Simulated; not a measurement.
An input:

```yaml
crystal:
  lattice:
    - [2.5725744357, 0.0, 0.0]
    - [0.0, 2.5725744357, 0.0]
    - [0.0, 0.0, 2.5725744357]
  atoms:
    - { symbol: Ir, position: [0.0, 0.0, 0.0] }
hamiltonian:
  xc: pbe
  pseudopotentials:
    kind: paw_fr
    paw:
      Ir: "pseudopotentials/Ir.paw"
basis:
  ecutwfc: 420
  fft_grid_basis: typed
kpoints:
  mp_grid: { grid: [12, 12, 12], shift: [0, 0, 0] }
magnetization:
  noncollinear: true
  spin_orbit: true
scf:
  occupations: { method: fermi_dirac, width: 0.1 }
```

and its output:

```
Engine: dft, x86_64-unknown-linux-gnu
Pseudopotentials: kind: paw_fr
Pseudopotential: Ir, paw_fr, valence charge 17, recommended cutoff 420 eV (normal) 
Functional definition: PBE
  parameter kappa = 0.804
  parameter beta = 0.06672455060314922
  exchange = pbe_x(kappa = kappa, mu = beta*pi^2/3)
  correlation = pbe_c(beta = beta)
non-collinear run that drives no moment, with spin-orbit: no starting moment large enough to seed its density (crystal.atoms[].spin), no starting occupations that ask for one, no magnetisation constraint and no magnetic field, so the semilocal B_xc is pinned to zero
Crystal: 1 atoms, lattice volume = 17.026 Å³
Basis set: ecut = 420 eV, 341 PW (Γ)
Bands: 26, of which v1, the nominal top of the filled ones, is band 17 counted from 1 (16 counted from 0)
Symmetry: 48 space group operations + 48 with time reversal
Magnetic group: BNS 221.93 (UNI 1595), of the structure as read, at distance tolerance 2.6e-5 Å
k-points: 84 of 1728
Projection manifold: j_resolved (fully-relativistic pseudo-atomic orbitals)
Non-local potential: Ir, projectors of the file, l = 0: 3, l = 1: 4, l = 2: 4, l = 3: 2
PAW form: soft (Blöchl's): semilocal exchange-correlation on the pseudo side does not see the compensation charge
PAW one-centre angular grid: Ir, 590 points (default); XC on 64 Gauss nodes
Initial density: superposition of atomic densities (chi_scale 0.1, normalization cell)
Initial wavefunctions: pseudopotential atomic-orbital guess
Functional: x = pbe(κ = 0.804, μ = 0.2195149727645171), c = pbe(β = 0.06672455060314922)
SCF iter   1: F=—  HF=-11966.232713 eV  |F-HF|=—  |Δ(HF+E_count)|=         —  Δρ=2.39e-2  dr2=5.35e-2  dr2_m=0.00e0 (ungated)  ethr=3.10e-3  |M|=0.00e0 ∫|m|=0.00e0 μB  |m|>n=0.0e0 m-floor=0.0e0 τ_xc=0.0e0  β_m=0.30  ⟨swp⟩=6.0  Hψ=5045  notcnv=0  defer=54
SCF iter   2: F=—  HF=-11966.226307 eV  |F-HF|=—  |Δ(HF+E_count)|=   6.41e-3  Δρ=1.73e-2  dr2=2.56e-2  dr2_m=0.00e0 (ungated)  ethr=3.14e-4  |M|=0.00e0 ∫|m|=0.00e0 μB  |m|>n=0.0e0 m-floor=0.0e0 τ_xc=0.0e0  β_m=0.64  ⟨swp⟩=1.0  Hψ=1428  notcnv=0  defer=90
SCF iter   3: F=—  HF=-11966.222318 eV  |F-HF|=—  |Δ(HF+E_count)|=   3.99e-3  Δρ=1.92e-3  dr2=2.45e-4  dr2_m=0.00e0 (ungated)  ethr=1.51e-4  |M|=0.00e0 ∫|m|=0.00e0 μB  |m|>n=0.0e0 m-floor=0.0e0 τ_xc=0.0e0  β_m=0.71  ⟨swp⟩=2.5  Hψ=1617  notcnv=0  defer=90
SCF iter   4: F=—  HF=-11966.222459 eV  |F-HF|=—  |Δ(HF+E_count)|=   1.41e-4  Δρ=1.91e-4  dr2=3.44e-6  dr2_m=0.00e0 (ungated)  ethr=1.44e-6  |M|=0.00e0 ∫|m|=0.00e0 μB  |m|>n=0.0e0 m-floor=0.0e0 τ_xc=0.0e0  β_m=0.78  ⟨swp⟩=2.4  Hψ=1477  notcnv=0  defer=90
SCF iter   5: F=—  HF=-11966.222460 eV  |F-HF|=—  |Δ(HF+E_count)|=   9.60e-7  Δρ=1.22e-5  dr2=8.72e-9  dr2_m=0.00e0 (ungated)  ethr=5.88e-10  |M|=0.00e0 ∫|m|=0.00e0 μB  |m|>n=0.0e0 m-floor=0.0e0 τ_xc=0.0e0  β_m=0.84  ⟨swp⟩=1.7  Hψ=3137  notcnv=0
SCF iter   6: F=-11966.222460 eV  HF=-11966.222460 eV  |F-HF|=5.46e-11  |Δ(HF+E_count)|=   8.83e-9  Δρ=1.02e-6  dr2=7.62e-11  dr2_m=0.00e0 (ungated)  ethr=5.13e-11  |M|=0.00e0 ∫|m|=0.00e0 μB  |m|>n=0.0e0 m-floor=0.0e0 τ_xc=0.0e0  ⟨swp⟩=1.0  Hψ=2760  notcnv=0
SCF 1 converged in 6 iterations: F = -11966.222460 eV  dr2 = 7.62e-11
SCF converged after 6 iterations
Magnetization: |M| = 0.0000 μB,  M = (+0.0000, +0.0000, +0.0000) μB
Absolute magnetization: 0.0000 μB (∫|m|)
  site 0: m = (+0.0000, +0.0000, +0.0000) μB, |m| = 0.0000 μB  (R = 1.06 Å)
Free energy (F): -11966.222460 eV
Harris-Foulkes:  -11966.222460 eV  (|F-HF|=5.46e-11)
Internal energy: -11966.167804 eV  (E = F + TS)
E sigma→0 (E₀):  -11966.195132 eV
Entropy (-TS):   -0.054656 eV (-54.656 meV/atom)
Fermi energy:    20.328001 eV
--- Per-component energies (eV) ---
  E_band       = -168.206499
  E_kinetic    = 620.606245
  E_local      = -1357.848978  (includes V_loc(G=0)·N_el)
  E_nonlocal   = 66.367607
  E_hartree    = 515.235273
  E_xc         = -266.323369
  E_vxc        = -297.982010  (∫ρ·V_xc dr)
  E_paw        = -9249.342683  (= ΣΔE_a)
  E_vpaw       = -229.819835  (= ΣTr[D̂ρ^β])
  E_aug_tail   = 0.000073  (compensation charges beyond the density's cutoff)
  E_ewald      = -2294.861973
  E_smearing   = -0.054656  (= −TS)
  E_closure    = 0.000000  (closes the sum)
  Σ components = -11966.222460   (vs F -11966.222460, Δ=0.00e0)
```

Time and hardware: the run behind this took 11 s (wall time) on one thread (processor not recorded). The program was a development build.
